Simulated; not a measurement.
# WO2: the cost of one run

Computed with an electronic-structure code (DFT LDA+U (U = 5 eV, J = 0.7 eV on W d), plane waves, PAW, no spin–orbit coupling unless a run says so, unless a step's input says otherwise).

**1. The starting structure**

It takes space group P4_2/mnm (No. 136, tetragonal). The conventional cell has a = 4.860 Å, b = 4.860 Å, c = 2.770 Å, α = 90.00°, β = 90.00°, γ = 90.00°. W (site symmetry mmm) is surrounded by 6 O at 1.95 to 2.06 Å. O (site symmetry m2m) has 3 W at 1.95 to 2.06 Å as nearest neighbours.

Structure file:

```
W O
1.0
     4.86000    0.00000    0.00000
     0.00000    4.86000    0.00000
     0.00000    0.00000    2.77000
W O
2 4
Direct
  0.00000 0.00000 0.00000
  0.50000 0.50000 0.50000
  0.30000 0.30000 0.00000
  0.20000 0.80000 0.50000
  0.70000 0.70000 0.00000
  0.80000 0.20000 0.50000
```

Magnetic order typed: ferromagnetic.

**2. From atoms, symmetry kept, no search**

File input.yaml:

```yaml
crystal:
  lattice:
    - [4.8600002, 0.0, 0.0]
    - [0.0, 4.8600002, 0.0]
    - [0.0, 0.0, 2.77000011]
  atoms:
    - { symbol: W, position: [0.0, 0.0, 0.0], spin: 2.0 }
    - { symbol: W, position: [0.5, 0.5, 0.5], spin: 2.0 }
    - { symbol: O, position: [0.3, 0.3, 0.0] }
    - { symbol: O, position: [0.2, 0.8, 0.5] }
    - { symbol: O, position: [0.7, 0.7, 0.0] }
    - { symbol: O, position: [0.8, 0.2, 0.5] }
basis:
  ecutwfc: 420
  ecutrho_ratio: 4
kpoints:
  mp_grid: { grid: [4, 4, 7] }
hamiltonian:
  xc: lda
  hubbard:
    sites:
      - { site: 0, l: d, u: 5.0, j: 0.7 }
      - { site: 1, l: d, u: 5.0, j: 0.7 }
scf:
  occupations: { method: gaussian, width: 0.05 }
  lower_state_search: "off"
  max_iter: 150
output:
  forces: true
  stress: true
  eigenvalues: true
  populations: true
  hubbard: { sites: [{ site: 0, l: d }, { site: 1, l: d }] }
magnetization:
  spin_polarized: true
```

Run with:

```bash
dft run input.yaml --threads 4 --pin off --max-ram 6144MiB --backend cpu --events-out ev --progress --plain --runs-dir out
```

Q: Estimate wall time and peak memory on 4 threads of Arm Neoverse V1, shared host.

About 19 s, with a peak of 0.59 GiB.
